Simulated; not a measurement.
SiSnHH (chair-type functionalised monolayer) at its r2SCAN geometry, run at 3 levels of theory. These are computed values for a spin-unpolarised cell that may be hypothetical; none is a measurement.

The LDA input:
```yaml
crystal:
  lattice:
    - [4.273314756, 0.0, 0.0]
    - [-2.136657378, 3.7007991371, 0.0]
    - [0.0, 0.0, 31.605866664]
  atoms:
    - { symbol: Si, position: [0.3333333333, 0.6666666667, 0.3281881164] }
    - { symbol: Sn, position: [0.6666666667, 0.3333333333, 0.3036843882] }
    - { symbol: H, position: [0.3333333333, 0.6666666667, 0.3753960374] }
    - { symbol: H, position: [0.6666666667, 0.3333333333, 0.2492893123] }
  periodic: [true, true, false]
kpoints:
  mp_grid: { grid: [12, 12, 1] }
  band_path:
    path: [[0.0, 0.0, 0.0], [0.5, 0.0, 0.0], [0.3333333333, 0.3333333333, 0.0]]
    npoints: 1
hamiltonian:
  xc: lda
scf:
  occupations: { method: fixed }
  n_extra_bands: 5
output:
  forces: true
  stress: true
  eigenvalues: true
```

Main results, then, where recorded, the levels near the gap in eV from the Fermi energy (columns number the bands from 0), one row a point of the path (Γ, M, K):
```
Crystal: 4 atoms, lattice volume = 499.837 Å³
Symmetry: 6 space group operations
Space group: P3m1 (ITA 156)
```
```
Basis set: ecut = 420 eV, 9711 PW (Γ)
Bands: 15, of which v1, the nominal top of the filled ones, is band 10 counted from 1 (9 counted from 0)
k-points: 19 of 144 (time reversal used)
Free energy (F): -6518.445515 eV
Fermi energy:    -5.136947 eV
--- Forces (eV/Å), atoms counted from 1 ---
  atom   1  Si      0.00000      0.00000    -0.32728
  atom   2  Sn      0.00000      0.00000      0.17135
  atom   3  H       0.00000      0.00000      0.15565
  atom   4  H       0.00000      0.00000    -0.00005
--- 2D stress c σ (N/m, compression-positive) ---
       -0.861494       0.000000       0.000000
        0.000000      -0.861494       0.000000
        0.000000       0.000000       0.000000
  P = ½ c Tr σ = -0.8615 N/m
```
```tsv
band_6	band_7	band_8	band_9	band_10	band_11	band_12
-5.610	-2.248	0.000	0.000	1.263	3.665	3.665
-6.792	-3.367	-2.491	-1.360	1.865	3.467	4.340
-7.305	-3.009	-2.927	-2.558	3.848	4.151	4.405
```

With LDA the gap is 1.26 eV and direct, at Γ.

Task: Another run on the same cell gave
```
Basis set: ecut = 420 eV, 9711 PW (Γ)
Bands: 15, of which v1, the nominal top of the filled ones, is band 10 counted from 1 (9 counted from 0)
k-points: 7 of 36 (time reversal used)
hybrid outer 1: dexx = +5.279e-3 eV, tail = 1.63e-5 eV
hybrid outer 2: dexx = +1.725e-7 eV, tail = 9.16e-9 eV, Δε = 1.22e-3 eV, ΔF = 2.45e-3 eV/Å
Free energy (F): -6695.770485 eV
Fermi energy:    -5.377689 eV
--- Forces (eV/Å), atoms counted from 1 ---
  atom   1  Si      0.00000      0.00000    -0.01401
  atom   2  Sn      0.00000      0.00000    -0.01172
  atom   3  H       0.00000      0.00000      0.00856
  atom   4  H       0.00000      0.00000      0.01731
--- 2D stress c σ (N/m, compression-positive) ---
       -0.024401       0.000000       0.000000
        0.000000      -0.024401       0.000000
        0.000000       0.000000       0.000000
  P = ½ c Tr σ = -0.0244 N/m
```
```tsv
band_6	band_7	band_8	band_9	band_10	band_11	band_12
-6.273	-2.710	0.000	0.000	2.046	4.478	4.478
-7.464	-3.845	-2.918	-1.485	2.600	4.301	5.160
-7.917	-3.511	-3.157	-2.954	4.723	5.059	5.274
```
Which level of theory and mesh gave it?

Result: It is HSE06, judged by the exchange loop and the size of the gap (a near hybrid could fit too), on 6×6×1; the blocks that differ from the first input, but for the band path:
```yaml
kpoints:
  mp_grid: { grid: [6, 6, 1] }
hamiltonian:
  xc: hse06
```
With HSE06 the gap is 2.05 eV and direct, at Γ. The mean stress, 0.0 N/m, is small, and the program warns that its thresholds are loose for a hybrid's stress.

Task: In the first input these blocks are replaced (the band path and keys that only write files left aside):
```yaml
kpoints:
  mp_grid: { grid: [6, 6, 1] }
hamiltonian:
  xc: pbe0
```
What comes out?

Result:
```
Basis set: ecut = 420 eV, 9711 PW (Γ)
Bands: 15, of which v1, the nominal top of the filled ones, is band 10 counted from 1 (9 counted from 0)
k-points: 7 of 36 (time reversal used)
Exchange kernel: α = 0.2500, full range, Wigner–Seitz truncation, v(0) = 23445.8290 eV·Å³, q-mesh 6×6×1
hybrid outer 1: dexx = +8.421e-3 eV, tail = 2.21e-5 eV
hybrid outer 2: dexx = +5.758e-7 eV, tail = 1.08e-8 eV, Δε = 1.42e-3 eV, ΔF = 3.53e-3 eV/Å
Free energy (F): -6695.206059 eV
Fermi energy:    -5.703243 eV
--- Forces (eV/Å), atoms counted from 1 ---
  atom   1  Si      0.00000      0.00000    -0.01409
  atom   2  Sn      0.00000      0.00000    -0.00980
  atom   3  H       0.00000      0.00000      0.00297
  atom   4  H       0.00000      0.00000      0.02096
--- 2D stress c σ (N/m, compression-positive) ---
       -0.079006       0.000000       0.000000
        0.000000      -0.079006       0.000000
        0.000000       0.000000       0.000000
  P = ½ c Tr σ = -0.0790 N/m
```
```tsv
band_6	band_7	band_8	band_9	band_10	band_11	band_12
-6.369	-2.774	0.000	0.000	2.676	5.123	5.155
-7.564	-3.926	-2.985	-1.519	3.254	4.987	5.851
-8.017	-3.585	-3.241	-3.022	5.405	5.754	5.967
```
With PBE0 the gap is 2.68 eV and direct, at Γ. The mean stress, -0.1 N/m, is small, and the program warns that its thresholds are loose for a hybrid's stress.

The hybrids run on coarser meshes, which limits their stresses and small splittings of levels.

Totals of different functionals can't be compared.

No spin-orbit coupling is included; it can move band edges with weight on the heavy atoms by tenths of an eV.

For some runs the program warns that the potential is rough where the density is thin, which bears on empty states near the vacuum.

Wall time of the runs with 4 atoms in the input: LDA single point, 7.7 s; PBE band structure, 10 s; PBE relaxation, 13 s; r2SCAN relaxation, 33 s; PBE0 single point, 1.9 min; HSE06 single point, 2 min. They ran on 4 threads of Arm Neoverse V1. Launch command: `dft run input.yaml --threads 4 --pin off --max-ram 5529MiB --backend cpu --events-out ev --progress --plain --runs-dir out`. Each time covers all that its run computed. The hosts were shared, and the program was a development build.
